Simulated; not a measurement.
PaRh₃: relaxation

The command:

```bash
dft run input.yaml --threads 2 --pin off --max-ram 3584MiB --backend cpu --events-out ev --progress --plain --runs-dir out
```

The input file (plane waves):

```yaml
crystal:
  lattice:
    - [4.038655, 0.0, 0.0]
    - [0.0, 4.038655, 0.0]
    - [0.0, 0.0, 4.038655]
  atoms:
    - { symbol: Rh, position: [0.0, 0.5, 0.5] }
    - { symbol: Rh, position: [0.5, 0.0, 0.5] }
    - { symbol: Rh, position: [0.5, 0.5, 0.0] }
    - { symbol: Pa, position: [0.0, 0.0, 0.0] }
  symmetry: { tolerance: 0.0003 }
kpoints:
  mp_grid: { grid: [7, 7, 7], shift: [0, 0, 0] }
magnetization:
  noncollinear: true
  spin_orbit: true
scf:
  occupations: { method: fermi_dirac }
  lower_state_search: "off"
hamiltonian:
  pseudopotentials: { kind: paw_fr }
  xc: r2scan
basis:
  ecutwfc: 500
  fft_grid_basis: typed
relax:
  max_steps: 80
  cell: { p_target: 0.0 }
  f_tol: 0.03
output:
  forces: true
  stress: true
  eigenvalues: true
  bader: true
  populations: true
  elf: true
  write_potential: true
  volumetric_format: npy
  dos:
    e_range: [-12, 8]
    de: 0.05
    projected: { site_lists: { Pa: [Pa], Rh: [Rh] } }
    method: { smearing: { sigma: 0.1, scheme: gaussian } }
checkpoint:
  read: saved_state
```

Origin of the cell: a known structure type with other elements, at an estimated volume, so it need not be a known compound.

The smearing width isn't typed, so it takes its default of 0.1 eV.

The saved state is a converged single point of the same cell.

Excerpt of the output:

```
SCF iter   1: F=-32856.213572 eV  HF=-32856.063120 eV  Δρ=1.51e-2  dr2=1.08e-2  dr2_τ=6.96e-2  dr2_m=0.00e0 (ungated)  |M|=0.00e0 ∫|m|=0.00e0 μB
SCF iter   2: F=-32856.219193 eV  HF=-32856.190486 eV  Δρ=1.11e-2  dr2=9.59e-3  dr2_τ=2.78e-3  dr2_m=0.00e0 (ungated)  |M|=0.00e0 ∫|m|=0.00e0 μB
SCF iter   3: F=-32856.220881 eV  HF=-32856.218217 eV  Δρ=4.47e-3  dr2=4.90e-3  dr2_τ=5.63e-4  dr2_m=0.00e0 (ungated)  |M|=0.00e0 ∫|m|=0.00e0 μB
SCF iter   4: F=-32856.223111 eV  HF=-32856.224410 eV  Δρ=1.68e-3  dr2=2.16e-3  dr2_τ=5.87e-5  dr2_m=0.00e0 (ungated)  |M|=0.00e0 ∫|m|=0.00e0 μB
SCF iter   5: F=-32856.224356 eV  HF=-32856.224675 eV  Δρ=9.03e-4  dr2=5.59e-4  dr2_τ=1.09e-5  dr2_m=0.00e0 (ungated)  |M|=0.00e0 ∫|m|=0.00e0 μB
SCF iter   6: F=-32856.224701 eV  HF=-32856.224728 eV  Δρ=2.61e-4  dr2=4.92e-5  dr2_τ=7.29e-7  dr2_m=0.00e0 (ungated)  |M|=0.00e0 ∫|m|=0.00e0 μB
SCF iter   7: F=-32856.224725 eV  HF=-32856.224728 eV  Δρ=9.06e-5  dr2=6.29e-6  dr2_τ=8.38e-8  dr2_m=0.00e0 (ungated)  |M|=0.00e0 ∫|m|=0.00e0 μB
SCF iter   8: F=-32856.224729 eV  HF=-32856.224729 eV  Δρ=1.59e-5  dr2=3.39e-7  dr2_τ=1.59e-9  dr2_m=0.00e0 (ungated)  |M|=0.00e0 ∫|m|=0.00e0 μB
SCF iter   9: F=-32856.224729 eV  HF=-32856.224729 eV  Δρ=3.59e-6  dr2=7.41e-9  dr2_τ=1.77e-10  dr2_m=0.00e0 (ungated)  |M|=0.00e0 ∫|m|=0.00e0 μB
SCF iter   1: F=-32856.224731 eV  HF=-32856.224731 eV  Δρ=3.88e-6  dr2=7.96e-9  dr2_τ=2.50e-10  dr2_m=0.00e0 (ungated)  |M|=0.00e0 ∫|m|=0.00e0 μB
SCF iter   2: F=-32856.224729 eV  HF=-32856.224729 eV  Δρ=2.15e-6  dr2=2.49e-9  dr2_τ=5.32e-11  dr2_m=0.00e0 (ungated)  |M|=0.00e0 ∫|m|=0.00e0 μB
SCF iter   3: F=-32856.224729 eV  HF=-32856.224729 eV  Δρ=1.34e-6  dr2=9.70e-10  dr2_τ=1.35e-11  dr2_m=0.00e0 (ungated)  |M|=0.00e0 ∫|m|=0.00e0 μB
relax step   1: F+E_penalty+E_count = -32856.224729 eV  Δ(F+E_penalty+E_count) = +0.000e0 eV  max|allowed force component| = 0.0 eV/Å  Δτ_max = 0.0000 Å  P = -1.903 GPa  Ω = 65.873 Å³  (12 SC […]
relax step   2: F+E_penalty+E_count = -32856.205196 eV  Δ(F+E_penalty+E_count) = +1.953e-2 eV  max|allowed force component| = 0.0 eV/Å  Δτ_max = 0.0000 Å  P = +5.318 GPa  Ω = 63.873 Å³  energ […]
relax step   3: F+E_penalty+E_count = -32856.228212 eV  Δ(F+E_penalty+E_count) = -3.483e-3 eV  max|allowed force component| = 0.0 eV/Å  Δτ_max = 0.0000 Å  P = -0.082 GPa  Ω = 65.334 Å³  energ […]
relax step   4: F+E_penalty+E_count = -32856.228224 eV  Δ(F+E_penalty+E_count) = -1.133e-5 eV  max|allowed force component| = 0.0 eV/Å  Δτ_max = 0.0000 Å  P = +0.001 GPa  Ω = 65.310 Å³  energ […]
relax step   5: F+E_penalty+E_count = -32856.228109 eV  Δ(F+E_penalty+E_count) = +1.151e-4 eV  max|allowed force component| = 0.0 eV/Å  Δτ_max = 0.0000 Å  P = -0.001 GPa  Ω = 65.310 Å³  stress off target by 7.88e-4 GPa […]
SCF 6 converged in 5 iterations: F = -32856.228109 eV  dr2 = 3.47e-11
basis re-selected at this cell: Δ(F+E_penalty+E_count) = +1.151e-4 eV, ΔP = -0.002 GPa vs the last step (what re-selecting the basis moved, of the pressure what is left beyond the Pulay corre […]
SCF converged after 5 iterations
Magnetization: |M| = 0.0000 μB,  M = (+0.0000, +0.0000, +0.0000) μB
Absolute magnetization: 0.0000 μB (∫|m|)
  site 0: m = (+0.0000, +0.0000, +0.0000) μB, |m| = 0.0000 μB  (R = 1.17 Å)
  site 1: m = (+0.0000, +0.0000, +0.0000) μB, |m| = 0.0000 μB  (R = 1.17 Å)
  site 2: m = (+0.0000, +0.0000, +0.0000) μB, |m| = 0.0000 μB  (R = 1.17 Å)
  site 3: m = (+0.0000, +0.0000, +0.0000) μB, |m| = 0.0000 μB  (R = 1.17 Å)
Free energy (F): -32856.228109 eV
Harris-Foulkes:  -32856.228109 eV  (|F-HF|=3.64e-11)
Internal energy: -32856.120575 eV  (E = F + TS)
E sigma→0 (E₀):  -32856.174342 eV
Entropy (-TS):   -0.107534 eV (-26.883 meV/atom)
Fermi energy:    21.587192 eV
--- Per-component energies (eV) ---
  E_band       = -258.263239
  E_kinetic    = 1976.669328
  E_local      = -5554.398109  (includes V_loc(G=0)·N_el)
  E_nonlocal   = 1247.490667
  E_hartree    = 2032.175009
  E_xc         = -874.236874
  E_vxc        = -1143.199172  (∫ρ·V_xc dr)
  E_paw        = -23240.833144  (= ΣΔE_a)
  E_vpaw       = -924.073780  (= ΣTr[D̂ρ^β])
  E_aug_tail   = 0.001941  (compensation charges beyond the density's cutoff)
  E_vtau       = 74.896135  (kinetic-family band-sum trace: ∫τ·v_τ [+ j·A + Jᵃ·Aᵃ] dr)
  E_ewald      = -8442.094771
  E_core_change = -0.894622  (= ΣΔE_core)
  E_smearing   = -0.107534  (= −TS)
  Σ components = -32856.228109   (vs F -32856.228109, Δ=0.00e0)
--- Forces (eV/Å), atoms counted from 1 ---
  atom   1  Rh     0.000000     0.000000     0.000000
  atom   2  Rh     0.000000    -0.000000    -0.000000
  atom   3  Rh    -0.000000    -0.000000     0.000000
  atom   4  Pa     0.000000     0.000000    -0.000000
  max |Σ_I F_I| component: 0.0 eV/Å
--- Stress (GPa, compression-positive) ---
       -0.000788       0.000000      -0.000000
        0.000000      -0.000788      -0.000000
       -0.000000      -0.000000      -0.000788
  P = ⅓ Tr σ = -0.0008 GPa (-0.008 kbar)
--- Relaxed structure (4 steps of the walk, 3 accepted, 1 SCFs on fresh bases) ---
  F+E_penalty+E_count = -32856.228109 eV   max|allowed force component| = 0.0 eV/Å   (the final SCF, on the basis selected at the relaxed cell)
  cell:  # Å, volume = 65.3101 Å³
    - [4.027110, 0.0, 0.0]
    - [0.0, 4.027110, 0.0]
    - [0.0, 0.0, 4.027110]
  atoms:
    - { symbol: Rh, position: [0.0, 0.5, 0.5] }
    - { symbol: Rh, position: [0.5, 0.0, 0.5] }
    - { symbol: Rh, position: [0.5, 0.5, 0.0] }
    - { symbol: Pa, position: [0.0, 0.0, 0.0] }
--- Löwdin populations: 4 sites ---
  site symbol       q [e]
     0     Rh     16.7206
     1     Rh     16.7206
     2     Rh     16.7206
     3     Pa     13.6223
  spilling = 0.003374 (of n_electrons = 64.000000)
--- Bader charges: 4 sites ---
  site symbol  charge [e]  shift [e]  m_x [muB]  m_y [muB]  m_z [muB]
     0     Rh     -0.5493     0.0000     0.0000     0.0000     0.0000
     1     Rh     -0.5493     0.0000     0.0000     0.0000     0.0000
     2     Rh     -0.5493     0.0000     0.0000     0.0000     0.0000
     3     Pa      1.6480     0.0000     0.0000     0.0000     0.0000
  estimated error of the sums over rays = 2.2e-4 e
```

The starting structure.

Space group Pm-3m (No. 221); the run's cell has a = 4.039 Å, b = 4.039 Å, c = 4.039 Å, α = 90.00°, β = 90.00°, γ = 90.00°. Shortest distances: Rh–Rh 2.86 Å, Pa–Rh 2.86 Å.

After:

Space group Pm-3m (No. 221); the run's cell has a = 4.027 Å, b = 4.027 Å, c = 4.027 Å, α = 90.00°, β = 90.00°, γ = 90.00°. Shortest distances: Rh–Rh 2.85 Å, Pa–Rh 2.85 Å.

| Quantity | Value |
| --- | --- |
| Free energy lowered by | 0.8 meV/atom |
| Volume change | -0.86 % |
| Final pressure | 0.00 GPa |
| Relaxation steps listed | 5 |
| Gap on the mesh | none (metal) |

Caveats: no moments, though an odd count or open d shells may carry them; the relaxation held the start's symmetry, so the end may be a saddle point.

The run took 5.2 min on 2 threads of Arm Neoverse N1 (shared host), peak memory 0.91 GiB, from a saved density.
